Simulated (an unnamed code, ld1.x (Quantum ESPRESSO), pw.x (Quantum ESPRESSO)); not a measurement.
**Mn (Z = 25): does the PAW potential hold in the solid?**

- Element: Mn
- Generator: ld1.x (Quantum ESPRESSO) 7.5
- Type: PAW
- Functional: PBE
- Relativity: scalar-relativistic
- Frozen core: [Ne]
- Valence charge: 15
- Reference configuration: 3s2 3p6 3d5 4s2 4p0
- Partial waves: 3s (bound): rcut 1.50, rcutus 1.60 bohr; 4s (bound): rcut 1.50, rcutus 1.60 bohr; 3p (bound): rcut 1.25, rcutus 1.45 bohr; 4p (bound, empty): rcut 1.25, rcutus 1.45 bohr; 3d (bound): rcut 1.20, rcutus 1.30 bohr; 3d channel at 0.05 Ry: rcut 1.20, rcutus 1.30 bohr; 4f channel at -0.05 Ry: rcut 1.15, rcutus 1.50 bohr
- Local potential: all-electron potential smoothed inside 1.60 bohr (lloc = -1)
- Core correction: none
- Augmentation charge: BESSEL, radius 1.30 bohr

Crystal test: fcc Mn in pw.x 7.5, no spin, 16³ k-points, Fermi–Dirac smearing 0.01 Ry, cutoffs 135/900 Ry. The lattice is a test structure that the element need not adopt, and mesh and smearing are coarse. Spin polarisation and strong correlation are left out, which matters for this element.

pw.x input:

```
&control
  calculation='scf', prefix='x', pseudo_dir='./', outdir='./tmp', tstress=.true., disk_io='none'
/
&system
  ibrav=0, nat=1, ntyp=1, ecutwfc=135, ecutrho=900, nbnd=15,
  occupations='smearing', smearing='fd', degauss=0.01
/
&electrons
  conv_thr=1e-09, mixing_beta=0.4, electron_maxstep=70
/
ATOMIC_SPECIES
Mn 1.0 Mn.UPF
CELL_PARAMETERS angstrom
  0.00000000 1.75289317 1.75289317
  1.75289317 0.00000000 1.75289317
  1.75289317 1.75289317 0.00000000
ATOMIC_POSITIONS crystal
Mn 0.0000 0.0000 0.0000
K_POINTS automatic
16 16 16 0 0 0
```

```bash
pw.x < Mn.scf.in > Mn.scf.out
```

How does the run end?

Failed (cdiaghg: S matrix not positive definite). The atomic test gives a lowest overlap eigenvalue of -1.03 in the s channel. The ghost test of this file was not conclusive. Its overlap operator is not positive definite. The log shows:

```
Message from routine setup:
     using ibrav=0 with symmetry is DISCOURAGED, use correct ibrav instead
     lattice parameter (alat)  =       4.6846  a.u.
     unit-cell volume          =      72.6931 (a.u.)^3
     number of electrons       =        15.00
     number of Kohn-Sham states=           15
     kinetic-energy cutoff     =     135.0000  Ry
     charge density cutoff     =     900.0000  Ry
     scf convergence threshold =      1.0E-09
     Exchange-correlation= SLA  PW   PBX  PBC
     number of k points=   145  Fermi-Dirac smearing, width (Ry)=  0.0100
     Error in routine cdiaghg (28):
     S matrix not positive definite
```
